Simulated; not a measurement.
# AlNi (Pm-3m): how the settings move a single-point run

Question: which choices in the input matter for AlNi (Pm-3m)?

Computed with an electronic-structure code (reference: DFT PBE, spin-orbit coupling, plane waves, PAW, unless a step's input says otherwise).

1 further run of the same task is left out (set aside as unsound or not needed).

### Step 1. The structure to begin with

Symmetry: Pm-3m, No. 221, cubic system. Conventional cell: a = 2.893 Å, b = 2.893 Å, c = 2.893 Å, α = 90.00°, β = 90.00°, γ = 90.00°. Around Al (site symmetry m-3m) lie 8 Ni at 2.51 Å. Ni (site symmetry m-3m) has 8 Al at 2.51 Å as nearest neighbours.

Coordinates:

```cif
data_structure
_symmetry_space_group_name_H-M 'P 1'
_symmetry_Int_Tables_number 1
_cell_length_a 2.8934
_cell_length_b 2.8934
_cell_length_c 2.8934
_cell_angle_alpha 90.000
_cell_angle_beta 90.000
_cell_angle_gamma 90.000
_cell_volume 24.22
loop_
_atom_site_label
_atom_site_type_symbol
_atom_site_fract_x
_atom_site_fract_y
_atom_site_fract_z
_atom_site_occupancy
Al1 Al 0.00000 0.00000 0.00000 1
Ni1 Ni 0.50000 0.50000 0.50000 1
```

### Step 2. Baseline

File input.yaml:

```yaml
crystal:
  lattice:
    - [2.8933713769, 0.0, 0.0]
    - [0.0, 2.8933713769, 0.0]
    - [0.0, 0.0, 2.8933713769]
  atoms:
    - { symbol: Al, position: [0.0, 0.0, 0.0] }
    - { symbol: Ni, position: [0.5, 0.5, 0.5], spin: 0.05, spin_axis: [0.0, 0.0, 1.0] }
basis:
  ecutwfc: 420
  ecutrho_ratio: 4
kpoints:
  mp_grid: { grid: [12, 12, 12] }
hamiltonian:
  xc: pbe
scf:
  occupations: { method: gaussian, width: 0.05 }
output:
  forces: true
  stress: true
  eigenvalues: true
  populations: true
magnetization:
  noncollinear: true
  spin_orbit: true
```

Started as:

```
$ dft run input.yaml --threads 4 --pin off --max-ram 7168MiB --backend cpu --events-out ev --progress --plain --runs-dir out
```

### Step 3. Changed: occupations.method tetrahedron_uncorrected, accuracy high, width left out

File input.yaml:

```yaml
crystal:
  lattice:
    - [2.8933713769, 0.0, 0.0]
    - [0.0, 2.8933713769, 0.0]
    - [0.0, 0.0, 2.8933713769]
  atoms:
    - { symbol: Al, position: [0.0, 0.0, 0.0] }
    - { symbol: Ni, position: [0.5, 0.5, 0.5], spin: 0.8, spin_axis: [0.0, 0.0, 1.0] }
basis:
  ecutwfc: 420
  ecutrho_ratio: 4
kpoints:
  mp_grid: { grid: [12, 12, 12] }
hamiltonian:
  xc: pbe
scf:
  occupations: { method: tetrahedron_uncorrected }
output:
  forces: true
  stress: true
magnetization:
  noncollinear: true
  spin_orbit: true
accuracy: high
```

### Step 4. Variant: mp_grid.grid [10, 10, 10], mp_grid.shift [0.5, 0.5, 0.5]

File input.yaml:

```yaml
crystal:
  lattice:
    - [2.8933713769, 0.0, 0.0]
    - [0.0, 2.8933713769, 0.0]
    - [0.0, 0.0, 2.8933713769]
  atoms:
    - { symbol: Al, position: [0.0, 0.0, 0.0] }
    - { symbol: Ni, position: [0.5, 0.5, 0.5], spin: 0.8, spin_axis: [0.0, 0.0, 1.0] }
basis:
  ecutwfc: 420
  ecutrho_ratio: 4
kpoints:
  mp_grid: { grid: [10, 10, 10], shift: [0.5, 0.5, 0.5] }
hamiltonian:
  xc: pbe
scf:
  occupations: { method: gaussian, width: 0.05 }
output:
  forces: true
  stress: true
magnetization:
  noncollinear: true
  spin_orbit: true
```

### Step 5. Variant: ecutwfc 40.4 Ry, mp_grid.shift [0.5, 0.5, 0.5]

File input.yaml:

```yaml
crystal:
  lattice:
    - [2.8933713769, 0.0, 0.0]
    - [0.0, 2.8933713769, 0.0]
    - [0.0, 0.0, 2.8933713769]
  atoms:
    - { symbol: Al, position: [0.0, 0.0, 0.0] }
    - { symbol: Ni, position: [0.5, 0.5, 0.5], spin: 0.8, spin_axis: [0.0, 0.0, 1.0] }
basis:
  ecutwfc: "40.4 Ry"
  ecutrho_ratio: 4
kpoints:
  mp_grid: { grid: [12, 12, 12], shift: [0.5, 0.5, 0.5] }
hamiltonian:
  xc: pbe
scf:
  occupations: { method: gaussian, width: 0.05 }
output:
  forces: true
  stress: true
magnetization:
  noncollinear: true
  spin_orbit: true
```

### Step 6. Changed: dispersion d3bj, occupations.method fermi_dirac, occupations.width 0.005, eigensolver.kind davidson

File input.yaml:

```yaml
crystal:
  lattice:
    - [2.8933713769, 0.0, 0.0]
    - [0.0, 2.8933713769, 0.0]
    - [0.0, 0.0, 2.8933713769]
  atoms:
    - { symbol: Al, position: [0.0, 0.0, 0.0] }
    - { symbol: Ni, position: [0.5, 0.5, 0.5], spin: 0.8, spin_axis: [0.0, 0.0, 1.0] }
basis:
  ecutwfc: 420
  ecutrho_ratio: 4
kpoints:
  mp_grid: { grid: [12, 12, 12] }
hamiltonian:
  xc: pbe
  dispersion: d3bj
scf:
  occupations: { method: fermi_dirac, width: 0.005 }
  eigensolver: { kind: davidson }
output:
  forces: true
  stress: true
magnetization:
  noncollinear: true
  spin_orbit: true
```

What does the calculation give? Wanted: for each run, ending; energy change; pressure; gap; force.

As calculated:

| run | ending | energy change | pressure (GPa) | gap (eV) | force (eV/Å) | cycles | time |
| --- | --- | --- | --- | --- | --- | --- | --- |
| reference | converged | 0 | 0.0 | 0.00 | 0.00 | 14 | 13 s |
| 1: occupations.method tetrahedron_uncorrected, accuracy high, width left out | converged | +25.0 meV/atom (σ→0) | 0.2 | 0.00 | 0.00 | 16 | 16 s |
| 2: mp_grid.grid [10, 10, 10], mp_grid.shift [0.5, 0.5, 0.5] | converged | +5.4 meV/atom | 0.0 | 0.00 | 0.00 | 17 | 6.2 s |
| 3: ecutwfc 40.4 Ry, mp_grid.shift [0.5, 0.5, 0.5] | converged | -4.3 meV/atom | 0.0 | 0.00 | 0.00 | 15 | 13 s |
| 4: dispersion d3bj, occupations.method fermi_dirac, occupations.width 0.005, eigensolver.kind davidson | converged | -437.3 meV/atom (σ→0) (offset of the dispersion model) | -6.0 | 0.00 | 0.00 | 18 | 22 s |

Residual by cycle in the longest SCF loop of each run; runs are numbered as in the table. The quantity is the density residual dr2, in eV.

```csv
cycle,reference,run 1,run 2,run 3,run 4
1,3.13,2.88,2.98,3.01,2.93
3,0.201,0.165,0.195,0.18,0.205
4,0.0047,0.00629,0.00469,0.00783,0.0049
6,2.3e-4,2.5e-4,9.8e-5,4.0e-4,1.1e-4
7,4.3e-5,2.3e-4,8.2e-5,2.9e-4,7.7e-5
9,2.6e-4,1.9e-5,0.0405,3.7e-5,0.0307
10,4.8e-6,1.1e-5,9.8e-5,2.1e-5,1.9e-4
12,1.4e-9,5.4e-8,2.5e-6,2.0e-7,2.9e-7
13,8.4e-11,6.2e-9,5.8e-8,8.7e-9,6.8e-9
15,-,1.9e-12,2.1e-11,1.3e-11,8.4e-10
16,-,1.3e-12,3.5e-12,-,1.5e-8
18,-,-,-,-,9.1e-12
```

**Reading.** Of the variants the dearest is «dispersion d3bj, occupations.method fermi_dirac, occupations.width 0.005, eigensolver.kind davidson» (22 s), the cheapest «mp_grid.grid [10, 10, 10], mp_grid.shift [0.5, 0.5, 0.5]» (6.2 s), on a shared host.

**Sources of the measured values.**

The values below are compiled ones for bulk nickel aluminide in the ordered CsCl-type (B2) structure, space group Pm-3m. This phase exists over a range of several atomic per cent about the equiatomic composition, and its cell size and density vary with the nickel content, so the figures are not fine tests of a calculation on stoichiometric NiAl.

Measurements of the cubic cell give a = 2.881 Å [5] and, to fewer figures, 2.88 Å [6]. A third value, 2.865 Å [4], is old and clearly too small for stoichiometric NiAl; 2.881 Å also lies slightly below the modern stoichiometric value.

Density determinations give 5.85 g/cm³ [3], 5.86 g/cm³ [7] and 5.9 g/cm³ [8]. An ideal stoichiometric crystal with the usual cell would have a density of about 5.9 g/cm³.

Elastic measurements give a Young's modulus of 184 GPa at room temperature [2], and the same figure is listed for 20 °C [3]; the two entries may go back to one measurement. An elastic modulus of 293 GPa [1] is unusual, being about half as large again as the accepted polycrystalline value of roughly 190 GPa. Single crystals of NiAl are strongly anisotropic, so a calculated modulus should be averaged over orientations before it is compared with 184 GPa. Thermal softening places the room-temperature modulus somewhat below that of the static lattice.

Sources

[1] a printed reference work, on brazing of ceramics and intermetallic compounds
[2] a printed reference work, on mechanical alloying synthesis of intermetallic compounds
[3] a printed reference work, on stiffness and oxidation resistance of intermetallic compounds
[4] a printed reference work, on lattice parameters of common binary compounds
[5] a printed reference work, on crystal structures of wurtzite, nickel arsenide, caesium chloride compounds
[6] a printed reference work, on crystal lattice parameters listed by structure type
[7] a printed reference work, on refractory metal alloys and structural intermetallic compounds
[8] a printed reference work, on intermetallics and metal matrix composite materials

Run times: 5 timed runs behind this (inputs of 2 atoms) needed 6.2 to 22 s of wall time each (median 13 s), on 4 threads of Intel Xeon Platinum 8259CL (Skylake/Cascade Lake). Of these: PBE single point with spin-orbit coupling, 13 s. The machines were shared, and the program was a development build.
